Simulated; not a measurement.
## EuN (rocksalt structure)

The computed numbers are results of PBE+U (U_eff = 6 eV on Eu 4f), scalar-relativistic (collinear spin) in a plane-wave PAW code at 420 eV, 10×10×10 k-mesh, Gaussian smearing of 0.05 eV; PAW files: the program's generated set soft_2.

```
Eu N
1.0
     0.00000    2.51577    2.51577
     2.51577    0.00000    2.51577
     2.51577    2.51577    0.00000
Eu N
1 1
Direct
  0.50000 0.50000 0.50000
  0.00000 0.00000 0.00000
```

The start was a prototype's sites filled with these elements; the Crystallography Open Database holds the compound in this structure.

Magnetic state: ferromagnetic, site spin moments Eu 5.96; N -0.17 μB.

The run above is the reference. The same cell was run again with other input settings; several of them aren't fit for production, so the rows show the settings' effect and aren't properties of the material.

```tsv
keys changed	outcome	ΔE (meV/atom)	P (GPa)	gap on the mesh (eV)	cell moment (μB)	largest force component (eV/Å)	SCF iterations	rough core-seconds	new warnings
none (reference)	converged	0.0	0.0	metal	6.00	0.000	–	–	–
scf.n_extra_bands: 1	refused	–	–	–	–	–	0	0.14	–
scf.algorithm: "density_mixing"; scf.occupations.width: 0.05 → null; scf.occupations.method: "gaussian" → "tetrahedron"	converged	182.0	8.8	metal	6.00	0.000	18	9	band table not solved further; tetrahedron derivatives may miss energy slope
scf.algorithm: "density_mixing"	converged	0.0	0.0	metal	6.00	0.000	17	40	given moment on shells
```

ΔE is the energy with the smearing extrapolated to zero. It is left out where the change alters the Hamiltonian or the spin treatment. The varied runs start from atomic densities (corrected by the program's trained start where that serves), with the default search for lower states unless a row changes it, while the reference went on from a saved state, so a magnet may end in another state whatever the setting.

- Message for «scf.n_extra_bands: 1»: inconsistent input (scf.n_extra_bands): n_bands = 12 cannot host the net starting moment |Σ_I m_I| = 6.0000 μB: with N_el = 22 the majority spin channel must hold (N_el + |M|)/2 = 14.0000 electrons at no more than one per band — at least 14 bands (12 bands cap the reachable moment at 2·n_bands − N_el = 2.0000 μB); …

Q: What happens with these changes: kpoints.mp_grid.grid: [10, 10, 10] → [7, 7, 7]; basis.xc_grid: 2?

A: outcome converged, ΔE (meV/atom) 1.1, P (GPa) 0.0, gap on the mesh (eV) metal, cell moment (μB) 6.00, largest force component (eV/Å) 0.000, SCF iterations 21, rough core-seconds 30, new warnings given moment on shells.

4 further runs (cut off, refused for memory, with changed atoms or starts, or in doubt) are left out.

Of the reference: With a Hubbard U or exact exchange the result depends on the state in which the open shell ends, and a lower one can't be excluded. Scalar-relativistic only: spin–orbit splittings of the heavy atoms' levels are missing. The order of the orbitals lowers the symmetry, along an axis that is one of several equivalent ones. Site moments are of spin, integrated over atomic spheres. For an f⁶ shell, the formal count of Eu here, Hund's rules give L = S = 3 and J = 0, a non-magnetic ion. Spin-polarised DFT, with or without U, favours a large spin moment instead, a known failure, so moments and magnetic energies here aren't predictions.

Hardware used for the timed run behind this: 2 threads of Arm Neoverse V1. The machine was shared, and the program was a development build.
